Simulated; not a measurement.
**Two states of KRb2CrF6**

```yaml
crystal:
  lattice:
    - [-0.02648, 4.42138, 4.35130]
    - [4.26876, -0.01803, 4.34285]
    - [4.31969, 4.46386, -0.06896]
  atoms:
    - { symbol: F, position: [0.79679, 0.19308, 0.20175] }
    - { symbol: F, position: [0.22127, 0.79309, 0.23528] }
    - { symbol: F, position: [0.22994, 0.77753, 0.76316] }
    - { symbol: F, position: [0.76379, 0.21807, 0.79778] }
    - { symbol: Cr, position: [0.19501, 0.19372, 0.79531] }
    - { symbol: F, position: [0.79735, 0.77390, 0.20779] }
    - { symbol: Rb, position: [0.26269, 0.25142, 0.24426] }
    - { symbol: Rb, position: [0.72960, 0.73904, 0.78043] }
    - { symbol: K, position: [0.48851, 0.50811, 0.50813] }
    - { symbol: F, position: [0.00904, 0.01448, 0.96840] }
```

Single point with PBE. Cutoff 420 eV, PAW datasets, 4×4×4 (shifted by 0, 0, 0.5 steps) k mesh, fermi-dirac filling (width 0.1 eV). The cell carries a charge of -2 e on a uniform background.

State A: Cr5 up (collinear spin). State B: no moments (no spin polarisation).

Q: Which state is lower, and how do they differ?

A: State A is lower by 222.9 meV an atom at zero smearing; in free energy at this smearing B lies +204.8 meV an atom from A.

| state | free energy (meV/atom) | largest moment in a small sphere (μB) | net moment (μB/cell) | gap on mesh (eV) | pressure (GPa) | largest force (eV/Å) |
| --- | --- | --- | --- | --- | --- | --- |
| A | 0.0 | 2.31 | 4.91 | 0.03 (under the smearing) | n/a | 7.92 |
| B | 204.8 | 0.00 | 0.00 | metal | n/a | 7.04 |

Origin: a cell with a point defect, so it need not be a known compound. Caveats: semilocal functionals often miss the gap of such magnets; the k mesh is coarse if the cell is a metal; atoms or cell far from equilibrium; charged cell with a uniform background; odd electron count without spin polarisation, so a magnetic state may lie lower.

Time and hardware: of two timed runs behind this (inputs of 10 atoms), the shorter took 34 s of wall time and the longer 54 s, on 2 threads (processor not recorded). The program was a development build.
